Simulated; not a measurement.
# Formation energy of YHg in the CsCl-type structure

Level of theory: DFT, PBEsol, scalar-relativistic, no spin polarisation; plane waves to 420 eV with PAW datasets, 8×8×8 k-mesh, Gaussian smearing of 0.05 eV. The datasets are the program's generated set soft_2.

The start was a prototype's sites filled with these elements; the Crystallography Open Database holds the compound in this structure.

Symmetry: Pm-3m, No. 221, cubic system. The conventional cell has a = 3.667 Å, b = 3.667 Å, c = 3.667 Å, α = 90.00°, β = 90.00°, γ = 90.00°. Around Y (site symmetry m-3m) lie 8 Hg at 3.18 Å. Around Hg (site symmetry m-3m) lie 8 Y at 3.18 Å. (Shells end 15 % past the nearest neighbour.)

The elements were computed in their standard states with the same datasets, cutoff and functional. Total energies depend on the potentials used, so only differences within one code and one set of settings carry meaning.

Energy of the relaxed cell (2 atoms, smearing extrapolated to zero): -17464.304 eV. Elements, in eV/atom: Y -3795.074, Hg -13668.015.

Problem. What is the formation energy?

Solution. [-17464.304 − (1 × -3795.074 + 1 × -13668.015)] / 2 = -0.61 eV/atom, or -59 kJ per mole of atoms.

The value is for 0 K, without zero-point energy. A negative value shows stability against the elements alone, not against other compounds or structures.

The calculation's cell holds 31 valence electrons, an odd number. Without magnetic order each band takes two, so one stays part-filled and the crystal must be a metal. (Only strong correlation, outside this picture, could make a Mott insulator of it.)

No spin–orbit coupling, a notable omission for heavy elements.

Run time: the PBEsol single point behind this (2 atoms in its input) took 4.3 s of wall time on 4 threads (processor not recorded). The program was a development build.
